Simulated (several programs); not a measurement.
Many methods on one cell: SnO2 (2H monolayer)

SnO2 (2H monolayer), relaxed with r2SCAN in the unnamed code, was computed with several methods. The sheet's in-plane cell has a = 3.062 Å, b = 3.062 Å (γ = 120.0°), and its outermost atoms lie 2.42 Å apart along the normal. Sn has 6 O at 2.14 Å; O has 3 Sn at 2.14 Å. No spin polarisation. The prototype was imposed, so other structures may be more stable.

```
CELL_PARAMETERS angstrom
3.06210 0.00000 0.00000
-1.53105 2.65186 0.00000
0.00000 0.00000 28.88642
ATOMIC_POSITIONS crystal
Sn 0.33333 0.66667 0.31157
O 0.66667 0.33333 0.35337
O 0.66667 0.33333 0.26976
```
Two periodic directions, a and b.

Gaps and times are for a single point on this cell. Times are rough, from shared hosts (AMD EPYC 7R13 Processor; Arm Neoverse V1; NVIDIA H100 80GB HBM3), and each method has its own mesh and cell size. PM6 (MOPAC), PM7 (MOPAC), GFN1-xTB (tblite), GFN2-xTB (tblite) treat a cluster of cells at its zone centre, which samples few k points: where these miss a band edge, the gap comes out too large for that reason alone. Gaps from k meshes are read at a limited set of points (mesh, symmetry points, PBE's band edges), so each method's own least gap may be somewhat smaller. xTB and the PM methods were fitted mostly to molecules, and can miss a solid's gap by electronvolts. Minimal bases can be far off for gaps. Times of the plane-wave ladder aren't listed, since it ran on unlike processors and cards. GLLB-SC's gap includes the derivative discontinuity. d marks a direct gap, i an indirect one (no mark: not told apart), a dash a value that wasn't computed or didn't pass its checks.

```json
{"method": "PM7 (MOPAC)", "kind": "semi-empirical", "gap (eV)": "8.31", "atoms computed": "cluster", "processor time": "–"}
{"method": "PM6 (MOPAC)", "kind": "semi-empirical", "gap (eV)": "7.95", "atoms computed": "cluster", "processor time": "–"}
{"method": "GFN1-xTB (tblite)", "kind": "tight binding", "gap (eV)": "1.61", "atoms computed": "cluster", "processor time": "–"}
{"method": "GFN2-xTB (tblite)", "kind": "tight binding", "gap (eV)": "1.63", "atoms computed": "cluster", "processor time": "–"}
{"method": "light PBE (260 eV and a coarse mesh)", "kind": "light plane-wave", "gap (eV)": "0.62 i", "atoms computed": "3", "processor time": "3.2 s"}
{"method": "PBE/single zeta (GPAW)", "kind": "small basis", "gap (eV)": "0.47 i", "atoms computed": "3", "processor time": "–"}
{"method": "PBE+SOC", "kind": "semilocal", "gap (eV)": "0.67 i", "atoms computed": "3", "processor time": "–"}
{"method": "LDA", "kind": "semilocal", "gap (eV)": "0.57 i", "atoms computed": "3", "processor time": "–"}
{"method": "PBE", "kind": "semilocal", "gap (eV)": "0.67 i", "atoms computed": "3", "processor time": "–"}
{"method": "r2SCAN", "kind": "semilocal", "gap (eV)": "1.04 i", "atoms computed": "3", "processor time": "–"}
{"method": "LC-ωPBE", "kind": "hybrid", "gap (eV)": "7.34 i", "atoms computed": "3", "processor time": "–"}
{"method": "PBE0", "kind": "hybrid", "gap (eV)": "2.71 i", "atoms computed": "3", "processor time": "–"}
{"method": "GLLB-SC (GPAW)", "kind": "model potential", "gap (eV)": "2.21", "atoms computed": "3", "processor time": "–"}
{"method": "HSE06+SOC", "kind": "hybrid", "gap (eV)": "1.98 i", "atoms computed": "3", "processor time": "–"}
{"method": "HSE06", "kind": "hybrid", "gap (eV)": "1.97 i", "atoms computed": "3", "processor time": "–"}
{"method": "r2SCAN0", "kind": "hybrid", "gap (eV)": "3.00 i", "atoms computed": "3", "processor time": "–"}
```

Against HSE06 (1.97 eV) and with closed or daggered gaps left aside, the nearest gap at the points sampled is that of HSE06+SOC (+0.01 eV) and the farthest that of PM7 (MOPAC) (+6.34 eV). HSE06 is only a yardstick of convenience, and nearness to it can be luck.

Only the rows marked +SOC include spin-orbit coupling.
